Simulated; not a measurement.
## LuAs single point

Input file of the program:

```yaml
crystal:
  lattice:
    - [0.0, 2.811504, 2.811504]
    - [2.811504, 0.0, 2.811504]
    - [2.811504, 2.811504, 0.0]
  atoms:
    - { symbol: Lu, position: [0.0, 0.0, 0.0] }
    - { symbol: As, position: [0.5, 0.5, 0.5] }
  symmetry: { tolerance: 0.0003 }
kpoints:
  mp_grid: { grid: [3, 3, 3], shift: [0, 0, 0] }
magnetization:
  spin_polarized: false
scf:
  occupations: { method: fermi_dirac }
hamiltonian:
  pseudopotentials: { kind: paw }
  xc: hse06
basis:
  ecutwfc: 420
  fft_grid_basis: typed
output:
  forces: true
  stress: true
  eigenvalues: true
  bader: true
  populations: true
  elf: true
  write_potential: true
  volumetric_format: npy
  dos:
    e_range: [-12, 8]
    de: 0.05
    projected: { site_lists: { As: [As], Lu: [Lu] } }
  write_density: true
```

Run as

```sh
dft run input.yaml --threads 2 --pin off --max-ram 5120MiB --backend cpu --events-out ev --progress --plain --runs-dir out
```

Output (shortened):

```
SCF iter   1: F=—  Δρ=1.36e-3  dr2=8.47e-4
SCF iter   2: F=—  Δρ=1.46e-3  dr2=7.46e-4
SCF iter   3: F=—  Δρ=3.50e-4  dr2=4.67e-5
SCF iter   4: F=—  Δρ=6.52e-5  dr2=1.22e-6
SCF iter   5: F=—  Δρ=2.28e-5  dr2=2.43e-7
SCF iter   6: F=—  Δρ=6.08e-6  dr2=1.10e-8
SCF iter   7: F=—  Δρ=1.95e-6  dr2=1.30e-9
SCF iter   8: F=—  Δρ=1.40e-6  dr2=7.12e-10
SCF iter   9: F=-19591.1764 eV  Δρ=6.56e-7  dr2=1.55e-10
SCF iter   1: F=—  Δρ=1.17e-2  dr2=3.39e-2
…
hybrid outer 1: dexx = +1.537e-2 eV, tail = 4.86e-4 eV
SCF iter   1: F=—  Δρ=7.79e-5  dr2=2.32e-6
SCF iter   2: F=—  Δρ=6.07e-5  dr2=1.84e-6
SCF iter   3: F=—  Δρ=4.33e-5  dr2=5.92e-7
SCF iter   4: F=—  Δρ=8.93e-6  dr2=4.34e-8
SCF iter   5: F=-19592.4173 eV  Δρ=2.36e-6  dr2=1.34e-9
hybrid outer 2: dexx = +2.510e-6 eV, tail = 9.35e-8 eV, Δε = 6.15e-3 eV (about 2.20e-4 eV left of the loop's levels)
SCF iter   1: F=—  Δρ=2.54e-6  dr2=1.25e-9
SCF iter   2: F=-19592.4173 eV  Δρ=1.72e-6  dr2=1.32e-9
hybrid outer 3: dexx = +2.275e-9 eV, tail = 5.95e-9 eV, Δε = 2.19e-4 eV (about 9.36e-5 eV left of the loop's levels), ΔF = 1.15e-28 eV/Å (tail inf)
Free energy (F): -19592.4173 eV
Frozen-core exchange: fock
Harris-Foulkes:  -19592.4173 eV  (|F-HF|=2.32e-9)
Internal energy: -19592.3857 eV  (E = F + TS)
E sigma→0 (E₀):  -19592.4015 eV
Entropy (-TS):   -0.0316 eV (-15.815 meV/atom)
Fermi energy:    13.9180 eV
--- Stress (GPa, compression-positive) ---
        3.4421       0.0000       0.0000
        0.0000       3.4421       0.0000
        0.0000       0.0000       3.4421
  P = ⅓ Tr σ = 3.4421 GPa (34.421 kbar)
--- Löwdin populations: 2 sites ---
  site symbol       q [e]
     0     Lu     24.5219
     1     As     15.4382
  spilling = 0.0010 (of n_electrons = 40.0000)
```

Total energies depend on the potentials used, so only differences within one code and one set of settings carry meaning.

Origin: a known structure type with other elements, at an estimated volume, so it need not be a known compound. Caveats: the exchange threshold is loose for a stress; the SCF threshold is loose for a stress; hybrid functional on a coarse k mesh.

The run behind this (2 atoms in its input) took 11 s (wall time) on 2 threads (processor not recorded). The program was a development build.
